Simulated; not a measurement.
## Sr, dhcp: geometry optimisation

All numbers below come from an electronic-structure code, DFT, BLYP, plane waves (420 eV) with PAW, scalar-relativistic. The PAW files were generated under PBE, with cores re-solved for the functional.

k-point mesh 9×9×3, Fermi-Dirac smearing 0.1 eV, no spin polarisation. Cell and atoms relax.

Starting structure:

```
Sr
1.0
     4.30253    0.00000    0.00000
    -2.15126    3.72610    0.00000
     0.00000    0.00000   14.05205
Sr
4
Direct
  0.00000 0.00000 0.00000
  0.00000 0.00000 0.50000
  0.33333 0.66667 0.25000
  0.66667 0.33333 0.75000
```

Question: The pressure at the start is 0.0 GPa. By how much does the volume change?

Answer: From 56.32 to 56.41 Å³ per atom, 0.2 %. The final cell has a = 4.305 Å, c = 14.060 Å (c/a = 3.266).

Question: How much energy does the relaxation gain?

Answer: 0.0 meV per atom.

Timing: the BLYP relaxation behind this (4 atoms in its input) took 5 s on 2 threads of Intel Xeon 6975P-C (Granite Rapids). The host was shared with other jobs. The program was a development build.
